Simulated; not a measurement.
# Structure relaxation of Be₂Re

Method: DFT PBE, scalar-relativistic, plane waves, PAW. Cutoff 420 eV, Γ-centred k mesh, Gaussian smearing, no spin polarisation in the final step.

Be₂Re was placed on the cuprite structure type (Pn-3m, No. 224), with Re in place of O, Be in place of Cu, at a guessed volume.

```yaml
crystal:
  lattice:
    - [3.96692, 0.00000, 0.00000]
    - [0.00000, 3.96692, 0.00000]
    - [0.00000, 0.00000, 3.96692]
  atoms:
    - { symbol: Be, position: [0.25000, 0.25000, 0.25000] }
    - { symbol: Be, position: [0.25000, 0.75000, 0.75000] }
    - { symbol: Be, position: [0.75000, 0.75000, 0.25000] }
    - { symbol: Be, position: [0.75000, 0.25000, 0.75000] }
    - { symbol: Re, position: [0.00000, 0.00000, 0.00000] }
    - { symbol: Re, position: [0.50000, 0.50000, 0.50000] }
```

Cell and atoms relax at zero pressure; the relaxation can't lower the symmetry of the start. After a coarse first stage the cell is made exact in the group found at 0.06 Å.

The zero of energy is the elements' standard structures at the same level; no fitted shifts are applied.

(1) What does it relax into?

(2) What are its volume, energy, density and gap?

Answers

(1) It keeps Pn-3m (No. 224). The result has the cuprite structure. Conventional cell: a = 5.035 Å. Around Be lie 2 Re at 2.18 Å; Re has 4 Be at 2.18 Å.

```cif
data_structure
_symmetry_space_group_name_H-M 'Pn-3m:1'
_symmetry_Int_Tables_number 224
_cell_length_a 5.0349
_cell_length_b 5.0349
_cell_length_c 5.0349
_cell_angle_alpha 90.000
_cell_angle_beta 90.000
_cell_angle_gamma 90.000
_cell_volume 127.64
loop_
_atom_site_label
_atom_site_type_symbol
_atom_site_symmetry_multiplicity
_atom_site_Wyckoff_symbol
_atom_site_fract_x
_atom_site_fract_y
_atom_site_fract_z
_atom_site_occupancy
Be1 Be 4 b 0.25000 0.25000 0.25000 1
Re1 Re 2 a 0.00000 0.00000 0.00000 1
```

(2) The volume per atom is 21.27 Å³, the density is 5.31 g/cm³ and the energy over the elements is 2.38 eV/atom. The gap on the 8×8×8 mesh is 0 eV (a metal).

The final run used a 8×8×8 mesh on its 6-atom cell and 0.10 eV smearing. The k mesh leaves about 4 meV/atom of noise in metals. Spin–orbit coupling is left out. A structure relaxed within its symmetry needn't be a true minimum. The steps took about 50 core-seconds in all.

Cost: 3 runs of about 0.79 core-minutes in all, on Arm Neoverse V1 (shared hosts).